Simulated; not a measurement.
Method: DFT PBE, scalar-relativistic, plane waves, PAW. All cells share a 420 eV cutoff and Γ-centred k meshes spaced at most about 0.3 Å⁻¹ (about 0.25 or finer for metals, 2π included). No spin polarisation.

Temperature and zero-point effects are left out.

Task: Which of these relaxed structures of Sr₃Bi is the lowest in energy?
A.

Space group R32:H (No. 155). a = 7.746 Å, b = 7.746 Å, c = 12.488 Å, α = 90.00°, β = 90.00°, γ = 120.00°
| atom | site | symmetry | x | y | z |
| --- | --- | --- | --- | --- | --- |
| Sr | 9e | .2 | 0.3333 | 0.3468 | 0.1667 |
| Bi | 3a | 32 | 0.0000 | 0.0000 | 0.0000 |

B.

Space group Pm-3m (No. 221). a = 5.456 Å, b = 5.456 Å, c = 5.456 Å, α = 90.00°, β = 90.00°, γ = 90.00°
```json
{"atom": "Sr", "site": "3c", "symmetry": "4/mm.m", "x": "0.0000", "y": "0.5000", "z": "0.5000"}
{"atom": "Bi", "site": "1a", "symmetry": "m-3m", "x": "0.0000", "y": "0.0000", "z": "0.0000"}
```

C.

Space group Fm-3m (No. 225). a = 8.790 Å, b = 8.790 Å, c = 8.790 Å, α = 90.00°, β = 90.00°, γ = 90.00°
```tsv
atom	site	symmetry	x	y	z
Sr	8c	-43m	0.2500	0.7500	0.7500
Sr	4b	m-3m	0.5000	0.0000	0.0000
Bi	4a	m-3m	0.0000	0.0000	0.0000
```

Result: B. The next of these, A, lies 126 meV/atom higher. Forms: B Cu3Au (L1_2) type, Pm-3m; A R32; C BiF3 (D0_3) type, Fm-3m. Counting all near atoms (those within 1.25 times the shortest distance at each site; a plus sign parts nearer from farther groups): B has Sr 12, Bi 12; A has Sr 2+2, Bi 6; C has Sr 8+6, Bi 8+6. All come from invented guesses.

Spin–orbit coupling, which can matter for Bi, is left out. Cells relaxed within their symmetry can be saddle points. Some structure types and database cells were kept out of the candidates from the start, so a known form may be missing.
